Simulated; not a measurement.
**What a trial cell of TaRu relaxes into**

These are results of DFT PBE, scalar-relativistic, plane waves, PAW, not measurements. Cutoff 420 eV, Γ-centred k mesh, Gaussian smearing, no spin polarisation in the final step.

TaRu was placed on the tungsten carbide structure type (P-6m2, No. 187), with Ta in place of W, Ru in place of C, at a guessed volume.

```xyz
2
Lattice="3.3116 0.0000 0.0000 -1.6558 2.8679 0.0000 0.0000 0.0000 3.2299" Properties=species:S:1:pos:R:3 pbc="T T T"
Ta    0.0000    0.0000    0.0000
Ru    1.6558    0.9560    1.6150
```

Cell and atoms relax at zero pressure; the relaxation can't lower the symmetry of the start. After a coarse first stage the cell is made exact in the group found at 0.06 Å.

The zero of energy is the elements' standard structures at the same level; no fitted shifts are applied.

(1) What does it relax into?

(2) What are its volume, energy, density and gap?

Results:

(1) It keeps P-6m2 (No. 187). The result has the tungsten carbide structure. Conventional cell: a = 3.745 Å, c = 3.031 Å. Ta has 6 Ru at 2.64 Å and 2 Ta at 3.03 Å; Ru has 6 Ta at 2.64 Å and 2 Ru at 3.03 Å.

```
Ta Ru
1.0
     3.74523    0.00000    0.00000
    -1.87262    3.24347    0.00000
     0.00000    0.00000    3.03074
Ta Ru
1 1
Direct
  0.00000 0.00000 0.00000
  0.66667 0.33333 0.50000
```

(2) The volume per atom is 18.41 Å³ and the density is 12.72 g/cm³. The energy over the elements is 0.14 eV/atom and the gap on the 18×18×18 mesh is 0 eV (a metal).

The final run used a 18×18×18 mesh on its 2-atom cell and 0.10 eV smearing. The k mesh leaves about 4 meV/atom of noise in metals. Spin–orbit coupling is left out. A structure relaxed within its symmetry needn't be a true minimum. The steps took of the order of 4 core-minutes in all.